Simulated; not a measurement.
All numbers below come from an electronic-structure code, DFT PBE, scalar-relativistic, plane waves, PAW. All cells share a 420 eV cutoff and Γ-centred k meshes spaced at most about 0.3 Å⁻¹ (2π included). No spin polarisation.

These are static total energies at zero pressure.

Compare these two cells of MgZn₂S₃, each relaxed at this level.

A.

```cif
data_structure
_symmetry_space_group_name_H-M 'P-3m1'
_symmetry_Int_Tables_number 164
_cell_length_a 3.6427
_cell_length_b 3.6427
_cell_length_c 8.9027
_cell_angle_alpha 90.000
_cell_angle_beta 90.000
_cell_angle_gamma 120.000
_cell_volume 102.31
loop_
_atom_site_label
_atom_site_type_symbol
_atom_site_symmetry_multiplicity
_atom_site_Wyckoff_symbol
_atom_site_fract_x
_atom_site_fract_y
_atom_site_fract_z
_atom_site_occupancy
Mg1 Mg 1 a 0.00000 0.00000 0.00000 1
Zn1 Zn 2 d 0.33333 0.66667 0.66496 1
S1 S 2 d 0.66667 0.33333 0.82760 1
S2 S 1 b 0.00000 0.00000 0.50000 1
```

B.

```cif
data_structure
_symmetry_space_group_name_H-M 'I4/mmm'
_symmetry_Int_Tables_number 139
_cell_length_a 3.6425
_cell_length_b 3.6425
_cell_length_c 15.4340
_cell_angle_alpha 90.000
_cell_angle_beta 90.000
_cell_angle_gamma 90.000
_cell_volume 204.78
loop_
_atom_site_label
_atom_site_type_symbol
_atom_site_symmetry_multiplicity
_atom_site_Wyckoff_symbol
_atom_site_fract_x
_atom_site_fract_y
_atom_site_fract_z
_atom_site_occupancy
Mg1 Mg 2 a 0.00000 0.00000 0.00000 1
Zn1 Zn 4 e 0.50000 0.50000 0.16807 1
S1 S 4 e 0.00000 0.00000 0.16930 1
S2 S 2 b 0.50000 0.50000 0.00000 1
```

Task: Which arrangement of the elements on these sites is preferred, and by what margin?

Result: B is lower, by 4 meV/atom. The two share one framework of sites and differ in which element sits where. A has Mg and Zn ordered on rock salt sites, space group P-3m1 (No. 164), 17.1 Å³/atom and a gap of 0.62 eV on its mesh; B has Mg and Zn ordered on rock salt sites, space group I4/mmm (No. 139), 17.1 Å³/atom and a gap of 0.42 eV. Counting S atoms around Mg and Zn (those within 1.25 times the shortest such distance or 1.15 times the sum of covalent radii), A and B both have Mg 6, Zn 6. Both come from invented guesses.

Kohn–Sham gaps at this level usually fall short of measured ones. Cells relaxed within their symmetry can be saddle points.
